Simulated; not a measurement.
All numbers below come from DFT PBE, scalar-relativistic, plane waves, PAW. Settings: cutoff 420 eV, Γ-centred meshes spaced at most about 0.3 Å⁻¹, and about 0.25 Å⁻¹ or finer for metals (2π included), Gaussian smearing. No spin polarisation in the final relaxations.

Each of these unrelaxed guesses is relaxed in cell and atoms within its symmetry. A guess keeps its type if space group and coordination stay and the shape of the cell changes little (axis ratios within about 15 %, angles within 6°); the volume may change.

1. Zn3CdTe4

Space group P3m1 (No. 156). a = 4.163 Å, b = 4.163 Å, c = 13.740 Å, α = 90.00°, β = 90.00°, γ = 120.00°
```json
{"atom": "Zn", "site": "1b", "symmetry": "3m.", "x": "0.3333", "y": "0.6667", "z": "0.5005"}
{"atom": "Zn", "site": "1c", "symmetry": "3m.", "x": "0.6667", "y": "0.3333", "z": "0.2505"}
{"atom": "Zn", "site": "1c", "symmetry": "3m.", "x": "0.6667", "y": "0.3333", "z": "0.7505"}
{"atom": "Cd", "site": "1b", "symmetry": "3m.", "x": "0.3333", "y": "0.6667", "z": "0.0005"}
{"atom": "Te", "site": "1b", "symmetry": "3m.", "x": "0.3333", "y": "0.6667", "z": "0.1870"}
{"atom": "Te", "site": "1b", "symmetry": "3m.", "x": "0.3333", "y": "0.6667", "z": "0.6870"}
{"atom": "Te", "site": "1c", "symmetry": "3m.", "x": "0.6667", "y": "0.3333", "z": "0.4370"}
{"atom": "Te", "site": "1c", "symmetry": "3m.", "x": "0.6667", "y": "0.3333", "z": "0.9370"}
```

2. Sn5H

Space group F-43m (No. 216). a = 8.473 Å, b = 8.473 Å, c = 8.473 Å, α = 90.00°, β = 90.00°, γ = 90.00°
```json
{"atom": "Sn", "site": "16e", "symmetry": ".3m", "x": "0.3760", "y": "0.3760", "z": "0.1240"}
{"atom": "Sn", "site": "4d", "symmetry": "-43m", "x": "0.2500", "y": "0.2500", "z": "0.7500"}
{"atom": "H", "site": "4b", "symmetry": "-43m", "x": "0.5000", "y": "0.0000", "z": "0.0000"}
```

3. Cu4Mo

Space group P6/mmm (No. 191). a = 3.502 Å, b = 3.502 Å, c = 6.565 Å, α = 90.00°, β = 90.00°, γ = 120.00°
| atom | site | symmetry | x | y | z |
| --- | --- | --- | --- | --- | --- |
| Cu | 4h | 3m. | 0.3333 | 0.6667 | 0.6702 |
| Mo | 1b | 6/mmm | 0.0000 | 0.0000 | 0.5000 |

4. Zn3CdTe4

Space group P4/mmm (No. 123). a = 4.178 Å, b = 4.178 Å, c = 11.817 Å, α = 90.00°, β = 90.00°, γ = 90.00°
```csv
atom,site,symmetry,x,y,z
Zn,2g,4mm,0.0000,0.0000,0.7500
Zn,1c,4/mmm,0.5000,0.5000,0.0000
Cd,1d,4/mmm,0.5000,0.5000,0.5000
Te,1a,4/mmm,0.0000,0.0000,0.0000
Te,2h,4mm,0.5000,0.5000,0.2500
Te,1b,4/mmm,0.0000,0.0000,0.5000
```

Question: Which keep their type?

Answer: Guesses 1, 2 and 4 keep their type.

```csv
guess,kept,start group,end group,V start (Å³/atom),V end,"b/a and c/a, end over start",nearest neighbours start,nearest neighbours end
1,yes,P3m1,P3m1,25.8,31.1,"1.00, 1.00","Cd 4, Te 4, Zn 4","Cd 4, Te 4, Zn 4"
2,yes,F-43m,F-43m,25.3,27.7,"1.00, 1.00","H 16, Sn 6/16","H 16, Sn 6/16"
3,no,P6/mmm,P6/mmm,13.9,14.4,"1.00, 0.62","Cu 7, Mo 12","Cu 5, Mo 12"
4,yes,P4/mmm,P4/mmm,25.8,25.3,"1.00, 0.99","Cd 6, Te 6, Zn 6","Cd 6, Te 6, Zn 6"
```

Neighbours count within 15 % of an atom's shortest distance; end groups are read at 0.02 Å (0.05 Å in metals).

Spin–orbit coupling, which can matter for Te, is left out. H stands nearly free of neighbours here, and without spin polarisation the energy of such atoms comes out too high. A magnetic state wasn't ruled out in cells without spin, among them Sn5H F-43m. Cells relaxed within their symmetry can be saddle points.

In counts of neighbours, a slash parts the counts of unlike sites.

Run times: 4 of the runs behind this (PBE cell relaxation; inputs of 5 to 8 atoms) needed 65 s to 3.1 min of wall time each, on one thread of various AMD EPYC and Intel Xeon processors. Launch command: `dft run input.yaml --threads 1 --pin off --max-ram 2560MiB --backend cpu --events-out ev --progress --plain --runs-dir out`. The hosts were shared, and the program was a development build.
